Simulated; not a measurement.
The calculation used an electronic-structure code, DFT PBE, scalar-relativistic, plane waves, PAW. Cutoff 420 eV, Γ-centred meshes of about 0.25 Å⁻¹ or finer for metals and 0.3 Å⁻¹ for insulators (2π included), Gaussian smearing. No spin polarisation.

Structures of Ba3Mg2, relaxed with PBE:

A.

```
Ba Mg
1.0
     4.03471    2.32944    4.22731
    -4.03471    2.32944    4.22731
     0.00000   -4.65888    4.22731
Ba Mg
3 2
Direct
  0.00000 0.00000 0.50000
  0.50000 0.00000 0.00000
  0.00000 0.50000 0.00000
  0.61363 0.61363 0.61363
  0.38637 0.38637 0.38637
```

B.

```
Ba Mg
1.0
     4.08588    2.35899    8.42087
    -4.08588    2.35899    8.42087
     0.00000   -4.71797    8.42087
Ba Mg
6 4
Cartesian
  -1.7869 1.6231 10.5261
  0.5122 2.3590 14.7365
  -2.2990 -0.7359 14.7365
  2.2990 0.7359 10.5261
  -0.5122 -2.3590 10.5261
  1.7869 -1.6231 14.7365
  0.0000 0.0000 17.4883
  0.0000 0.0000 4.8570
  0.0000 0.0000 20.4056
  0.0000 0.0000 7.7743
```

C.

```
Ba Mg
1.0
     6.13102    0.00000    0.00000
    -3.06551    5.30962    0.00000
     0.00000    0.00000    7.55677
Ba Mg
3 2
Direct
  0.00000 0.00000 0.00000
  0.33333 0.66667 0.66060
  0.66667 0.33333 0.33940
  0.33333 0.66667 0.14010
  0.66667 0.33333 0.85990
```

With PBE the energies per atom relative to A are: B −11 meV, C −60 meV.

Question: Does r2SCAN, as single points on these cells at 500 eV, keep the order?

Answer: Two of them come within 10 meV/atom on cells that aren't relaxed at this level, so their order isn't resolved.

```json
{"cell": "A", "group": "R-3m", "coarse PBE screen (meV/atom, to 10)": "0", "PBE, fine mesh (meV/atom)": "0", "r2SCAN at the PBE cell (meV/atom)": "0", "r2SCAN pressure (GPa)": "0.1", "gap PBE (eV)": "0.00", "gap r2SCAN (eV)": "0.00"}
{"cell": "B", "group": "R-3c", "coarse PBE screen (meV/atom, to 10)": "-30", "PBE, fine mesh (meV/atom)": "-11", "r2SCAN at the PBE cell (meV/atom)": "-6", "r2SCAN pressure (GPa)": "0.2", "gap PBE (eV)": "0.00", "gap r2SCAN (eV)": "0.00"}
{"cell": "C", "group": "P-3m1", "coarse PBE screen (meV/atom, to 10)": "-70", "PBE, fine mesh (meV/atom)": "-60", "r2SCAN at the PBE cell (meV/atom)": "-67", "r2SCAN pressure (GPa)": "0.1", "gap PBE (eV)": "0.00", "gap r2SCAN (eV)": "0.00"}
```

Energies count from A, gaps are read on the mesh, and pressure is positive in compression.

The k mesh leaves some 4 meV/atom of noise in the energy of each metallic cell. With atoms moved at random, C came back. A and B had no clear such test and can be saddle points.

Wall times, where recorded: r2SCAN single point (3 runs, 5 to 10 atoms), 33 s to 3.4 min each on one thread; PBE cell relaxation (3 runs, 5 to 10 atoms), 50 s to 5.3 min each on one thread; PBE phonon run, 1.8 min on 3 threads. They ran on Arm Neoverse V1. Launch command of the longest: `dft run input.yaml --threads 1 --pin off --max-ram 2560MiB --backend cpu --events-out ev --progress --plain --runs-dir out`. This isn't a like-for-like benchmark. The hosts were shared with other jobs. The program was a development build.
